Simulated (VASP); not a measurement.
# Ag: relaxation of the cell

Ag, P6_3/mmc (no. 194), 2 atoms in the cell. RPBE; PAW potentials Ag_sv_GW (PBE set).

What the run is for: choice of potentials; Relaxation passes: 2.

## Input

INCAR.step1:
```
  ALGO = Normal
  EDIFF = 1E-7
  EDIFFG = -0.005
  ENCUT = 540
  GGA = RP
  GGA_COMPAT = False
  IBRION = 2
  ISIF = 3
  ISMEAR = 1
  LASPH = True
  LCHARG = False
  LREAL = False
  LWAVE = False
  NELM = 120
  NELMIN = 4
  NSW = 60
  PREC = Accurate
  SIGMA = 0.1
```

INCAR.step3, as INCAR.step1 but for:
```
- EDIFFG = -0.005
- IBRION = 2
- ISIF = 3
- NELMIN = 4
- NSW = 60
+ ISIF = 2
```

KPOINTS:
```
k-points
0
Gamma
  13 13 7
```

POSCAR.step1:
```
Ag
1.0
    2.9300000000      0.0000000000      0.0000000000
   -1.4650000000      2.5374544331      0.0000000000
    0.0000000000      0.0000000000      4.7900000000
Ag
2
Direct
    0.6666666667      0.3333333333      0.7500000000
    0.3333333333      0.6666666667      0.2500000000
```

Commands (each step's output is kept before the next begins):
```
cat potpaw_PBE.64/Ag_sv_GW/POTCAR > POTCAR
cp INCAR.step1 INCAR
cp POSCAR.step1 POSCAR
mpirun -np 1 vasp_std > vasp.out
cp CONTCAR POSCAR
mpirun -np 1 vasp_std > vasp.out
cp CONTCAR POSCAR
cp INCAR.step3 INCAR
mpirun -np 1 vasp_std > vasp.out
```

## Result

- Volume (A^3): 36.207
- Pressure left (GPa): 0.02
- Ionic steps: 10
- SCF steps in all: 105

Ionic steps (each pass sets up its plane waves anew for its first cell):

| Pass | Step | Energy (eV) | Volume (A^3/atom) | Pressure (GPa) | SCF steps |
|---|---|---|---|---|---|
| 1 | 1 | -0.17545 | 17.8062 | 1.51 | 13 |
| 1 | 2 | -0.17833 | 18.2429 | -0.90 | 12 |
| 1 | 3 | -0.17900 | 18.1077 | -0.19 | 11 |
| 1 | 4 | -0.17940 | 18.0797 | -0.04 | 8 |
| 1 | 5 | -0.17941 | 18.0767 | -0.02 | 6 |
| 2 | 6 | -0.18889 | 18.0767 | 0.15 | 13 |
| 2 | 7 | -0.18894 | 18.1204 | -0.08 | 11 |
| 2 | 8 | -0.18894 | 18.1121 | -0.06 | 6 |
| 2 | 9 | -0.18894 | 18.1092 | -0.03 | 6 |
| 2 | 10 | -0.18895 | 18.1034 | 0.00 | 6 |

The volume after each pass is 18.0767, 18.1034 A^3/atom.

VASP 6.6.1 took 461 s on 1 core (Intel Xeon Platinum 8375C @ 2.90GHz (Ice Lake)), a shared host.
